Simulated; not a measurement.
A relaxed cell of Sn3GeSe4 is given with its symmetry left out. The cell was found from a structure generator's guess, not taken from experiment.

Computed with DFT PBE, scalar-relativistic, plane waves, PAW. Cutoff 420 eV, Γ-centred mesh, Gaussian smearing, no spin polarisation.

```xyz
8
Lattice="4.2222 -5.9672 0.0000 4.2222 5.9672 0.0000 0.0000 0.0000 4.2168" Properties=species:S:1:pos:R:3 pbc="T T T"
Sn    2.1111    2.9836    2.1084
Sn    2.1111   -2.9836    2.1084
Sn    4.2222    0.0000    0.0000
Ge    0.0000    0.0000    0.0000
Se    4.2222   -3.0534    0.0000
Se    6.4321    0.0000    2.1084
Se    2.0124    0.0000    2.1084
Se    4.2222    3.0534    0.0000
```

Energies over the elements count from the elements' standard structures at the same level, with no fitted energy shifts. The references include grey tin.

(1) What space group does it have?

(2) How far does it lie from the elements in energy?

(3) Is it a metal?

Results:

(1) Cmmm (No. 65), with Sn and Ge ordered on rock salt sites. Conventional cell: a = 8.444 Å, b = 11.934 Å, c = 4.217 Å. Around Sn on a site of symmetry 2/m lie 6 Se at 2.98–2.99 Å; around Sn on a site of symmetry mmm lie 6 Se at 3.05 Å; Ge has 6 Se at 2.91 Å; Se on a site of symmetry m2m is surrounded by 1 Ge at 2.91 Å and 5 Sn at 2.98–3.05 Å; 1 more site not described.

(2) −0.36 eV/atom. A negative formation energy is needed for stability but isn't enough: competing phases decide.

(3) It can't be told: by band count a gap of 0.02 eV opens on the 6×6×10 mesh, less than the smearing, so the run treats the cell as a metal.

The last run used a 6×6×10 mesh (in the run's order of axes) for its 8-atom cell and Gaussian smearing of 0.10 eV. The reference form of Se is held partly by dispersion forces, which this level lacks. A later test with randomly moved atoms led to a structure 9 meV/atom lower, so this end is a saddle point or a shallow minimum.

Wall times with 8 atoms in the input, where recorded: PBE single point, 14 s; PBE cell relaxation (2 runs), 54 s to 2.8 min each. They ran on one thread of Intel Xeon 6975P-C (Granite Rapids). Launch command: `dft run input.yaml --threads 1 --pin off --max-ram 2560MiB --backend cpu --events-out ev --progress --plain --runs-dir out`. This isn't a like-for-like benchmark. The hosts were shared with other jobs. The program was a development build.
